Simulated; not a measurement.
Level of theory: DFT PBE, scalar-relativistic, plane waves, PAW, and for the lanthanide a 4f-in-core norm-conserving potential. Cutoff 630 eV, Γ-centred 10×10×8 mesh (3-atom cell), Gaussian smearing of 0.10 eV, no spin polarisation.

Energies over the elements count from the elements' standard structures at the same level (H₂ as a molecule), with no fitted energy shifts.

Task: Find a candidate tetragonal metal with formula Dy2H, with a formation energy near −0.26 eV/atom and about 23 Å³ per atom, in a cell of 3 atoms.

Result: Dy2H, space group P-4m2 (No. 115). Dy has 2 H at 2.18 Å and 12 Dy at 3.54–3.77 Å; around H lie 4 Dy at 2.18 Å.

```
CELL_PARAMETERS angstrom
3.61593 0.00000 0.00000
0.00000 3.61593 0.00000
0.00000 0.00000 5.21727
ATOMIC_POSITIONS crystal
Dy 0.00000 0.50000 0.76496
Dy 0.50000 0.00000 0.23504
H 0.00000 0.00000 0.00000
```

The volume per atom is 22.74 Å³ and the density is 7.94 g/cm³. The formation energy is −0.26 eV/atom and the gap on the 10×10×8 mesh of the 3-atom cell is 0 eV (a metal).

The structure comes from a generated guess, relaxed at this level; another structure or a mixture of phases may lie lower. Other answers may fit too; this one was computed.

With hydrogen, zero-point motion can shift formation energies by some tens of meV/atom. A later test with randomly moved atoms came back to the same energy, though modes that don't fit the test's cell weren't probed.

The lanthanide is trivalent by construction, without f bands, f moments or other valences. The reference runs of the other elements, and any phases without the lanthanide, used 420 eV, which shifts energies against them by under 10 meV/atom. The lanthanide's reference is the lowest of its hcp, dhcp and fcc cells.

Of two of the runs behind this (PBE cell relaxation; inputs of 3 atoms), the shorter needed 28 s of wall time and the longer 2.9 min, on one thread of Intel Xeon Platinum 8259CL (Skylake/Cascade Lake). Launch command: `dft run input.yaml --threads 1 --pin off --max-ram 2816MiB --backend cpu --events-out ev --progress --plain --runs-dir out`. The hosts were shared, so the times are rough. The program was a development build.
